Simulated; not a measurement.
Theory: DFT PBE, scalar-relativistic, plane waves, PAW. All cells share a 420 eV cutoff and Γ-centred k meshes spaced at most about 0.3 Å⁻¹ (about 0.25 or finer for metals, 2π included). No spin polarisation in the final relaxations.

Temperature and zero-point effects are left out.

Two relaxed structures of Al₄CoRu₃:

A.

```xyz
8
Lattice="2.9738 0.0000 0.0000 0.0000 2.9738 0.0000 0.0000 0.0000 11.8690" Properties=species:S:1:pos:R:3 pbc="T T T"
Al    0.0000    0.0000   10.4540
Al    0.0000    0.0000    7.4460
Al    0.0000    0.0000    4.4230
Al    0.0000    0.0000    1.4150
Co    1.4869    1.4869    0.0000
Ru    1.4869    1.4869    8.9752
Ru    1.4869    1.4869    5.9345
Ru    1.4869    1.4869    2.8939
```

B.

```xyz
8
Lattice="4.1994 0.0000 0.0000 0.0000 4.1994 0.0000 0.0000 0.0000 5.9532" Properties=species:S:1:pos:R:3 pbc="T T T"
Al    2.0997    0.0000    4.4888
Al    2.0997    0.0000    1.4644
Al    0.0000    2.0997    4.4888
Al    0.0000    2.0997    1.4644
Co    0.0000    0.0000    0.0000
Ru    0.0000    0.0000    2.9766
Ru    2.0997    2.0997    2.9766
Ru    2.0997    2.0997    0.0000
```

Question: Which placement of the atoms is lower in energy, and by how much?

Answer: B is lower, by 7 meV/atom. The two share one framework of sites and differ in which element sits where. A has space group P4/mmm (No. 123), 13.1 Å³/atom and no gap on its mesh; B has space group P4/mmm (No. 123), 13.1 Å³/atom and no gap. Counting all near atoms (those within 1.25 times the shortest distance at each site; a plus sign parts nearer from farther groups), A and B both have Al 8+6, Co 8+6, Ru 8+6. In A, around Al on its first site lie 4 Co at 2.53 Å, 4 Ru at 2.57 Å and 6 Al at 2.83–3.01 Å; Co is surrounded by 8 Al at 2.53 Å, 2 Ru at 2.89 Å and 4 Co at 2.97 Å; Ru on a site of symmetry 4mm is surrounded by 8 Al at 2.57–2.60 Å, 1 Co at 2.89 Å and 5 Ru at 2.97–3.04 Å; 2 more sites not described. In B, Al is surrounded by 2 Co at 2.56 Å, 6 Ru at 2.56–2.59 Å and 6 Al at 2.93–3.02 Å; Co has 8 Al at 2.56 Å and 6 Ru at 2.97–2.98 Å; Ru on its first site has 8 Al at 2.59 Å, 4 Ru at 2.97 Å and 2 Co at 2.98 Å; 2 more sites not described. Both come from invented guesses.

For metals, differences of a few meV/atom aren't resolved. Trial moments died out on the coarse mesh in P4/mmm; another magnetic start might hold. Cells relaxed within their symmetry can be saddle points.

Wall time of the runs with 8 atoms in the input, where recorded: PBE single point (2 runs), 56 to 92 s each; PBE cell relaxation (2 runs), 3.1 to 3.7 min each. They ran on one thread of Intel Xeon at 2.5 GHz (Skylake/Cascade Lake). Launch command: `dft run input.yaml --threads 1 --pin off --max-ram 2560MiB --backend cpu --events-out ev --progress --plain --runs-dir out`. The times give a sense of scale, and aren't a controlled comparison. The hosts were shared, so the times are rough. The program was a development build.
